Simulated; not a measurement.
Structure: Al4Sb3P, ordered on the zincblende lattice (P-4m2) with 8 atoms a cell, at its r2SCAN minimum. P is surrounded by 4 Al at 2.46 Å; Al is surrounded by 2 P at 2.46 Å and 2 Sb at 2.64 Å; Sb is surrounded by 4 Al at 2.64 Å; Al is surrounded by 4 Sb at 2.64–2.65 Å; Sb is surrounded by 4 Al at 2.65 Å.

Space group P-4m2 (No. 115). a = 4.244 Å, b = 4.244 Å, c = 11.982 Å, α = 90.00°, β = 90.00°, γ = 90.00°
```
atom  site  symmetry       x       y       z
   P    1a      -4m2  0.0000  0.0000  0.0000
  Al    2g      2mm.  0.0000  0.5000  0.8954
  Sb    2f      2mm.  0.5000  0.5000  0.7638
  Al    2g      2mm.  0.5000  0.0000  0.6322
  Sb    1d      -4m2  0.0000  0.0000  0.5000
```

4 runs of a plane-wave code on this cell differ in the functional (and in the settings that go with it). Levels are in eV from each run's valence top; v1 is the last filled band, c1 the first empty one.

Run A, mean stress -0.2 GPa (compression positive):
```tsv
point	v4	v3	v2	v1	c1	c2
Γ	-1.30	-0.18	0.00	0.00	2.08	2.45
X	-1.09	-0.84	-0.74	-0.71	2.33	3.01
M	-2.59	-2.51	-2.51	-2.38	2.19	2.58
Z	-0.79	-0.79	-0.37	-0.37	2.32	2.36
R	-2.07	-0.81	-0.74	-0.74	2.87	3.80
A	-2.93	-2.93	-2.74	-2.66	3.17	3.38
```

Run B, mean stress +1.2 GPa (compression positive):
```tsv
point	v4	v3	v2	v1	c1	c2
Γ	-1.17	-0.19	0.00	0.00	0.84	1.16
X	-1.01	-0.75	-0.66	-0.63	1.04	1.67
M	-2.34	-2.27	-2.27	-2.16	0.99	1.37
Z	-0.71	-0.71	-0.35	-0.35	1.09	1.11
R	-1.92	-0.72	-0.66	-0.66	1.53	2.43
A	-2.65	-2.65	-2.50	-2.43	1.90	2.10
```

Run C, mean stress 0.0 GPa (compression positive):
```tsv
point	v4	v3	v2	v1	c1	c2
Γ	-1.21	-0.20	0.00	0.00	1.15	1.45
X	-1.07	-0.78	-0.69	-0.66	1.41	2.09
M	-2.44	-2.37	-2.37	-2.27	1.27	1.64
Z	-0.74	-0.74	-0.36	-0.36	1.37	1.37
R	-1.98	-0.76	-0.69	-0.69	1.87	2.83
A	-2.76	-2.76	-2.60	-2.53	2.20	2.41
```

Run D, mean stress -0.1 GPa (compression positive):
```tsv
point	v4	v3	v2	v1	c1	c2
Γ	-1.26	-0.19	0.00	0.00	1.43	1.78
X	-1.09	-0.81	-0.72	-0.69	1.69	2.36
M	-2.55	-2.47	-2.47	-2.35	1.55	1.93
Z	-0.77	-0.77	-0.36	-0.36	1.67	1.70
R	-2.04	-0.79	-0.72	-0.72	2.20	3.14
A	-2.88	-2.88	-2.69	-2.62	2.51	2.72
```

Q: Match the runs to PBE, r2SCAN, HSE06, PBE0.

A: A is PBE0, B is PBE, C is r2SCAN, D is HSE06. In order of the gap: PBE 0.84, r2SCAN 1.15, HSE06 1.43, PBE0 2.08 eV.

No spin polarisation. The prototype was imposed, so other structures may be more stable.

No spin-orbit coupling is included; it can move band edges with weight on the heavy atoms by tenths of an eV.

The program warns that its thresholds are loose for a hybrid's stress.

The meshes of the hybrids are coarse, so their gaps aren't converged to the digits shown.

Wall-clock times with 8 atoms in the input: r2SCAN single point, 8.2 s; PBE band structure, 9.6 s; PBE relaxation, 22 s; r2SCAN relaxation, 33 s; HSE06 single point, 87 s; PBE0 single point, 1.7 min. They ran on 4 threads of Arm Neoverse V2. Launch command: `dft run input.yaml --threads 4 --pin off --max-ram 6451MiB --backend cpu --events-out ev --progress --plain --runs-dir out`. The times give a sense of scale, and aren't a controlled comparison. The hosts were shared with other jobs. The program was a development build.
